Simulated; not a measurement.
# Defects and dopants in LaBi

Calculated with a plane-wave PAW code (scalar-relativistic, PAW set soft_2), not measured. The host crystal, relaxed (Kohn–Sham gap 0.00 eV):

```yaml
crystal:
  lattice:
    - [0.00000, 3.33167, 3.33167]
    - [3.33167, 0.00000, 3.33167]
    - [3.33167, 3.33167, 0.00000]
  atoms:
    - { symbol: La, position: [0.50000, 0.50000, 0.50000] }
    - { symbol: Bi, position: [0.00000, 0.00000, 0.00000] }
```

Atoms are relaxed in small periodic supercells at the host's cell. Formation energies are those of the neutral defect, with atoms from and to the elements' standard states and no corrections; they are left out where an element with a U changes, an open 4f shell is known to end too high at times, atoms moved far or the cell holds a carrier in a band. Distances are those to the atoms of the nearest element, out to 1.25 times the shortest (mean and range); atoms of other elements can lie among them. They are left out where the atom moved off its site or the cell is too small to hold the shell. Moments under 0.05 μB aren't shown.

```csv
defect,method,host atoms,formation energy (eV),"nearest element, host → defect (Å)",notes
La on a Bi site + Bi on a La site,PBE,32,–,–,b c
La vacancy,PBE,32,4.48,6 Bi: 3.33 → 3.34,a
Bi vacancy,PBE,32,2.53,6 La: 3.33 → 3.39,c
```

Notes: a, atoms kept the symmetry of the start, so a distorted state could lie lower; b, atoms moved by 0.8 Å or more, so the name tells the start and not the end, and no energy is given; c, one start alone.

Caveats: small cells.

Wall time of the runs, where recorded: PBE cell relaxation (3 runs, 2 atoms), 1 to 2 s each; PBE single point (3 runs, 32 atoms), 3.2 to 8.2 s each; PBE relaxation (3 runs, 31 to 32 atoms), 38 s to 4.6 min each. They ran on 8 threads of various AMD EPYC, Arm Neoverse and Intel Xeon processors. This isn't a like-for-like benchmark. The machines were shared with other jobs. The program was a development build.
